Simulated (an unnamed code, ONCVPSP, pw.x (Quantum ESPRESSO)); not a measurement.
**pw.x on fcc Pa: one setting changed**

Potential: optimised norm-conserving Vanderbilt (ONCV), ONCVPSP 4.0.1, PBE; core [Xe] 4f14 5d10, reference 5f2 6s2 6p6 6d1 7s2; waves: 6s+7s: rc 2.80 bohr, ncon 4, nbas 9, qcut 5.7 1/bohr, 2 projectors; 6p: rc 3.15 bohr, ncon 4, nbas 7, qcut 4.9 1/bohr, 2 projectors, debl 3.5 Ha; 6d: rc 3.75 bohr, ncon 3, nbas 8, qcut 4.5 1/bohr, 2 projectors, debl 1.7 Ha; 5f: rc 1.75 bohr, ncon 4, nbas 9, qcut 7.9 1/bohr, 1 projector; local part: polynomial inside 1.70 bohr (lpopt 3, dvloc0 0 Ha); core correction: none.

The reference run (k-mesh 12³, cutoffs 170/680 Ry, Fermi–Dirac 0.01 Ry, mixing_beta 0.4, conv_thr 1e-9, no spin) gives 1.60 GPa at 25.207 Å³/atom, where all-electron LAPW gives 0.66 GPa. This run, with its own iteration cap, changes conv_thr to 1.0, a wrong or extreme entry chosen on purpose.

```
&control
  calculation='scf', prefix='x', pseudo_dir='./', outdir='./tmp', tstress=.true., disk_io='none'
/
&system
  ibrav=0, nat=1, ntyp=1, ecutwfc=170, ecutrho=680, nbnd=14,
  occupations='smearing', smearing='fd', degauss=0.01
/
&electrons
  conv_thr=1, mixing_beta=0.4, electron_maxstep=70
/
ATOMIC_SPECIES
Pa 1.0 Pa.UPF
CELL_PARAMETERS angstrom
  0.00000000 2.32718221 2.32718221
  2.32718221 0.00000000 2.32718221
  2.32718221 2.32718221 0.00000000
ATOMIC_POSITIONS crystal
Pa 0.0000 0.0000 0.0000
K_POINTS automatic
12 12 12 0 0 0
```

```bash
pw.x < Pa.scf.in > Pa.scf.out
```

Task: How does the run end?

Result: It converges in 1 iterations; the free energy moves by +2.52 eV/atom and the pressure by -181.04 GPa. The result is not a property of the crystal.

```
Message from routine setup:
     using ibrav=0 with symmetry is DISCOURAGED, use correct ibrav instead
     lattice parameter (alat)  =       6.2193  a.u.
     unit-cell volume          =     170.1053 (a.u.)^3
     number of electrons       =        13.00
     number of Kohn-Sham states=           14
     kinetic-energy cutoff     =     170.0000  Ry
     charge density cutoff     =     680.0000  Ry
     scf convergence threshold =      1.0E+00
     Exchange-correlation= PBE
     number of k points=    72  Fermi-Dirac smearing, width (Ry)=  0.0100
     iteration #  1     ecut=   170.00 Ry     beta= 0.40
     the Fermi energy is    21.2525 ev
!    total energy              =     -87.48629534 Ry
     estimated scf accuracy    <       0.41791514 Ry
     smearing contrib. (-TS)   =      -0.00505891 Ry
     The total energy is F=E-TS. E is the sum of the following terms:
     one-electron contribution =       5.97106776 Ry
     hartree contribution      =       5.34267433 Ry
     xc contribution           =     -10.69947767 Ry
     ewald contribution        =     -88.09550084 Ry
     convergence has been achieved in   1 iterations
          total   stress  (Ry/bohr**3)                   (kbar)     P=    -1794.34
     Message from routine punch:
     Nothing written, as per user request (disk_io='none')
```

The run took about 11 s on one core of a shared host (Intel(R) Xeon(R) 6975P-C, 192 threads, 1512 GiB, load 44).

Quantum ESPRESSO was version 7.5.
